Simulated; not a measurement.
Level of theory: DFT PBE, scalar-relativistic, plane waves, PAW. Settings: cutoff 420 eV, Γ-centred meshes spaced at most about 0.3 Å⁻¹, and about 0.25 Å⁻¹ or finer for metals (2π included), Gaussian smearing. No spin polarisation.

All energies are static (0 K, no zero-point motion).

Task: Which of these relaxed structures of Al₃BN₂ is the lowest in energy?
1.

```xyz
6
Lattice="5.1360 0.0000 0.0000 -2.5680 4.4479 0.0000 0.0000 0.0000 2.7113" Properties=species:S:1:pos:R:3 pbc="T T T"
Al    2.5680    0.0000    1.3556
Al   -1.2840    2.2240    1.3556
Al    1.2840    2.2240    1.3556
B     0.0000    0.0000    1.3556
N     0.0000    2.9653    0.0000
N     2.5680    1.4826    0.0000
```

2.

```xyz
12
Lattice="4.4864 0.0000 0.0000 -0.6606 4.5367 0.0000 -0.8093 -0.7897 8.3833" Properties=species:S:1:pos:R:3 pbc="T T T"
Al    3.4490    0.7095    1.7169
Al   -0.4326    3.0376    6.6664
Al    2.9810    2.9387    3.7766
Al   -0.0287    0.7036    8.0781
Al    0.0354    0.8084    4.6067
Al    3.0451    3.0435    0.3053
B     1.2885    2.1632    2.5513
B     1.7279    1.5838    5.8320
N     1.8767    1.7146    1.2861
N     3.0992    1.8840    5.4700
N    -0.0828    1.8630    2.9133
N     1.1398    2.0325    7.0972
```

3.

```xyz
12
Lattice="2.8670 0.0000 0.0000 -1.4335 2.4829 0.0000 0.0000 0.0000 15.7436" Properties=species:S:1:pos:R:3 pbc="T T T"
Al    0.0000    0.0000    0.0000
Al    0.0000    0.0000    7.8718
Al    0.0000    1.6553    2.3629
Al    1.4335    0.8276   10.2347
Al    0.0000    1.6553    5.5089
Al    1.4335    0.8276   13.3808
B     0.0000    0.0000    3.9359
B     0.0000    0.0000   11.8077
N     0.0000    1.6553    9.0462
N     1.4335    0.8276    1.1744
N     0.0000    1.6553   14.5693
N     1.4335    0.8276    6.6974
```

Result: 3. The next of these, cell 2, lies 212 meV/atom higher. Forms: cell 3 P6_3/mmc; cell 2 P-1; cell 1 P6/mmm. Counting B or N atoms around Al (for each partner element, those within 1.25 times its shortest distance or 1.15 times the sum of covalent radii, where it is the nearest in units of that sum or under 1.3; a plus sign parts groups by distance over the sum of covalent radii; a slash parts the counts of unlike sites): cell 3 has Al 6; cell 2 has Al 2/3+1; cell 1 has Al 4+2. Origin: cell 1 and cell 3, invented; cell 2, invented, then shaken at random and relaxed again. Shaken at random and relaxed again, cell 1 falls into a cell with space group C2/m (No. 12), 190 meV/atom lower, so it is a saddle point or a shallow minimum.

Cells without such a test can be saddle points. Some types were kept out of the candidates beforehand, so the set may lack a known form.
